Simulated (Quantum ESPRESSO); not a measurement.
# CuO under changes of volume

One of the cells (9.699 Å³/atom); the others are scaled copies at fixed shape and fractional positions:

```
Cu O
1.0
     3.17953    0.00000    0.00000
    -1.58977    2.75356    0.00000
     0.00000    0.00000    4.43149
Cu O
2 2
Cartesian
  0.0000 0.0000 0.0000
  0.0000 0.0000 2.2157
  0.0000 1.8357 1.1079
  1.5898 0.9179 3.3236
```

Measurements of this composition are mostly on another form, of space group No. 15.

| Item | Value |
| --- | --- |
| Program | Quantum ESPRESSO 7.5 |
| Functional | PBEsol |
| Potentials or basis | GBRV 1.5 PBEsol |
| Cutoff | 762 eV |
| Density cutoff | 6095 eV |
| k mesh | 10 × 10 × 6 |
| Occupations | fermi-dirac, width 0.05 eV |
| Spin | no spin polarisation |

```tsv
volume (Å³/atom)	energy over the lowest point (meV/atom)	pressure (GPa)
9.117	15.70	10.9
9.311	5.11	6.0
9.505	?	?
9.699	0.00	-2.3
9.893	4.34	-5.7
10.087	12.61	-8.7
10.281	24.40	-11.5
```

What does the run at 9.505 Å³/atom give?

Energy over the lowest point 0.07 meV/atom; pressure 1.7 GPa.

Worked out: A Birch-Murnaghan fit of order 3 (a polynomial in V^(-2/3)) to the other rows has its minimum at 9.60 Å³/atom with B0 = V·E''(V) = 191 GPa and B' = 4.7 at fixed shape and positions, which overstates the stiffness. It gives 0.08 meV/atom at 9.505 Å³/atom, against the run's 0.07, and -dE/dV = 2.0 GPa, against 1.7.

Energies are extrapolated to zero smearing.

Caveats: the run has no spin polarisation.

Run times: 7 timed runs behind this (PBEsol single point; inputs of 4 atoms) took 1.9 to 2.8 min of wall time each (median 2.3 min), on one thread of Intel Xeon at 2.5 GHz (Skylake/Cascade Lake). Launch command: `OMP_NUM_THREADS=1 pw.x -in pw.in > pw.out`. The hosts were shared, so the times are rough.
